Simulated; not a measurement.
**Structure relaxation of Li3Cl**

The calculation used DFT PBE, scalar-relativistic, plane waves, PAW. Cutoff 420 eV, Γ-centred k mesh, Gaussian smearing, no spin polarisation in the final step.

Li3Cl was placed on the A15 structure type (Pm-3n, No. 223), with Cl in place of Si, Li in place of Cr, at a guessed volume.

```xyz
8
Lattice="5.0532 0.0000 0.0000 0.0000 5.0532 0.0000 0.0000 0.0000 5.0532" Properties=species:S:1:pos:R:3 pbc="T T T"
Li    0.0000    2.5266    1.2633
Li    0.0000    2.5266    3.7899
Li    1.2633    0.0000    2.5266
Li    3.7899    0.0000    2.5266
Li    2.5266    3.7899    0.0000
Li    2.5266    1.2633    0.0000
Cl    0.0000    0.0000    0.0000
Cl    2.5266    2.5266    2.5266
```

Steps on the 4×4×4 mesh (8 atoms). 5 of 5 steps are shown, and the free energy counts from the last. Trial steps that were taken back and renewals of the plane-wave basis can be among the rows.

| step | ΔF (meV/atom) | V (Å³/atom) | P (GPa) |
| --- | --- | --- | --- |
| 1 | 71.4 | 16.13 | 5.89 |
| 2 | 13.0 | 18.61 | 2.03 |
| 3 | 1.0 | 20.24 | 0.42 |
| 4 | 0.3 | 20.84 | -0.05 |
| 5 | 0.0 | 20.84 | -0.01 |

A final relaxation ran on a 8×8×8 mesh. The relaxed crystal, Pm-3n (No. 223):

Space group Pm-3n (No. 223). a = 5.504 Å, b = 5.504 Å, c = 5.504 Å, α = 90.00°, β = 90.00°, γ = 90.00°
| atom | site | symmetry | x | y | z |
| --- | --- | --- | --- | --- | --- |
| Li | 6c | -4m.2 | 0.0000 | 0.5000 | 0.2500 |
| Cl | 2a | m-3. | 0.0000 | 0.0000 | 0.0000 |

| Item | Value |
| --- | --- |
| Volume per atom | 20.84 Å³ |
| Density | 1.12 g/cm³ |
| Energy over the elements | -0.39 eV/atom |
| Gap on the 8×8×8 mesh | 0 eV (a metal) |

Energies over the elements count from the elements' standard structures at the same level (Cl₂ as a molecule), with no empirical corrections.

The final run used a 8×8×8 mesh on its 8-atom cell and 0.10 eV smearing. For metals, differences of a few meV/atom aren't resolved.

Symmetry constrained the relaxation, so the result can be a saddle point.

Cost: 3 runs of about 0.28 core-minutes in all, on AMD EPYC 9B14 (Zen 4) (shared hosts).